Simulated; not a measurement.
This guess for HfTi2Ge3 is about to be relaxed.

```
Hf Ti Ge
1.0
     4.10759    0.00000    0.00000
    -2.05380    3.55728    0.00000
     0.00000    0.00000    7.35204
Hf Ti Ge
1 2 3
Direct
  0.00000 0.00000 0.00000
  0.66667 0.33333 0.68472
  0.33333 0.66667 0.31528
  0.66667 0.33333 0.35610
  0.33333 0.66667 0.64390
  0.00000 0.00000 0.50000
```

Method: DFT PBE, scalar-relativistic, plane waves, PAW. Cutoff 420 eV, Gaussian smearing, Γ-centred meshes. Cell and atoms relax first on a coarse mesh, the cell is then made exact in the group found at 0.06 to 0.08 Å, and last on a converged mesh; the steps can't lower the symmetry of their start. No spin polarisation.

A guess keeps its type if space group and coordination stay and the shape of the cell changes little (axis ratios within about 15 %, angles within 6°); the volume may change.

Question: Will the relaxed cell still be of the starting type?

Answer: It doesn't keep its type. The symmetry stays P-3m1 (No. 164). The volume per atom grows by 2.5 %, from 17.9 to 18.4 Å³. The shortest distance goes from 2.39 Å (Ti–Ge) to 2.60 Å (Ti–Ge). The ratio c/a of the conventional cell changes by a factor of 1.32. Counting neighbours within 15 % of an atom's shortest distance, the start has Ge 7/12, Hf 14, Ti 7 and the end Ge 6, Hf 6, Ti 6. In detail, at the end Hf is surrounded by 6 Ge at 2.71 Å; Ti is surrounded by 6 Ge at 2.60–2.61 Å; Ge on a site of symmetry 3m has 3 Ti at 2.60 Å and 3 Hf at 2.71 Å; 1 more site not described.

```
CELL_PARAMETERS angstrom
3.77405 0.00000 0.00000
-1.88702 3.26842 0.00000
0.00000 0.00000 8.92807
ATOMIC_POSITIONS crystal
Hf 0.00000 0.00000 0.00000
Ti 0.66667 0.33333 0.66088
Ti 0.33333 0.66667 0.33912
Ge 0.66667 0.33333 0.18051
Ge 0.33333 0.66667 0.81949
Ge 0.00000 0.00000 0.50000
```

The zero of energy is the elements' standard structures at the same level; no fitted shifts are applied.

Question: At what energy does it end?

Answer: −0.51 eV/atom.

The last run used a 12×12×4 mesh (in the run's order of axes) for its 6-atom cell and Gaussian smearing of 0.10 eV. These runs have no spin–orbit coupling, which can matter for Hf. Symmetry constrained the relaxation, so the result can be a saddle point. Another cell of the same search, in Cmcm, lies 83 meV/atom lower, so this cell isn't the stable form at this level.

In counts of neighbours, a slash parts the counts of unlike sites.

Wall-clock times, where recorded: PBE single point (6 atoms), 19 s; PBE cell relaxation (3 runs, 6 to 12 atoms), 67 s to 4.5 min each. They ran on one thread of Intel Xeon Platinum 8375C (Ice Lake). Launch command: `dft run input.yaml --threads 1 --pin off --max-ram 2560MiB --backend cpu --events-out ev --progress --plain --runs-dir out`. The times give a sense of scale, and aren't a controlled comparison. The hosts were shared, so the times are rough. The program was a development build.
